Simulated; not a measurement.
# BeBr2 (fluorite) under strain

BeBr2 (fluorite), relaxed with r2SCAN. It is cubic, Fm-3m (No. 225); a = 6.477 Å in the conventional setting, 22.64 Å³ an atom. Be has 8 Br at 2.80 Å; Br has 4 Be at 2.80 Å.

The axes x, y and z are those of this cell:
```
CELL_PARAMETERS angstrom
0.00000 3.23828 3.23828
3.23828 0.00000 3.23828
3.23828 3.23828 0.00000
ATOMIC_POSITIONS crystal
Be 0.00000 0.00000 0.00000
Br 0.25000 0.25000 0.25000
Br 0.75000 0.75000 0.75000
```

Unstrained: r2SCAN gives an indirect gap of 0.814 eV, from X to Γ; the least direct gap is 1.354 eV at X. The HSE06 gap is indirect, 1.079 eV (X to Γ), below the direct gap of 1.790 eV at X. Meshes: r2SCAN 8×8×8, HSE06 6×6×6. Strains are changes of length per length. After each strain the atoms were relaxed again with r2SCAN within the symmetry that the strain leaves, so tilts or polar shifts that break it weren't tested; points keep the names that they have in the unstrained zone. Spin-unpolarised throughout. Whether this structure exists isn't addressed.

Changes of the least gap in eV (an overlap counts as a negative gap):
```json
{"strain": "biaxial -4.03 % in x and y, z held", "volume change (%)": "-7.9", "space group": "I4/mmm", "r2SCAN": "+0.003", "HSE06": "+0.018", "energy rise, r2SCAN (meV/atom)": "43.2"}
{"strain": "epitaxial +1.23 % in the xy plane, free normal strain +0.18 %", "volume change (%)": "+2.7", "space group": "I4/mmm", "r2SCAN": "-0.134", "HSE06": "-0.133", "energy rise, r2SCAN (meV/atom)": "3.4"}
```

Biaxial -4.03 % in x and y, z held. r2SCAN: the gap goes from 0.814 to 0.817 eV (+0.003 eV); it turns from indirect (X → Γ) to direct (X). HSE06: the gap goes from 1.079 to 1.097 eV (+0.018 eV). Stress change with r2SCAN, compression positive: xx +8.42, yy +8.42, zz -1.12 GPa.

Epitaxial +1.23 % in the xy plane, free normal strain +0.18 %. HSE06: the gap goes from 1.079 to 0.946 eV (-0.133 eV). Stress change with r2SCAN, compression positive: xx -1.88, yy -1.88, zz +0.01 GPa.

The runs are scalar-relativistic, without spin-orbit coupling.

The meshes of the hybrids are coarse, so their gaps aren't converged to the digits shown.

Wall time of the runs with 3 atoms in the input: r2SCAN single point (3 runs), 5.3 to 5.9 s each; HSE06 single point (3 runs), 1.7 to 1.8 min each. They ran on 2 to 4 threads of Arm Neoverse N1 (where recorded). Launch command of the longest: `dft run input.yaml --threads 4 --pin off --max-ram 3686MiB --backend cpu --events-out ev --progress --plain --runs-dir out`. Each time covers all that its run computed. Some hosts were shared, and the program was a development build.
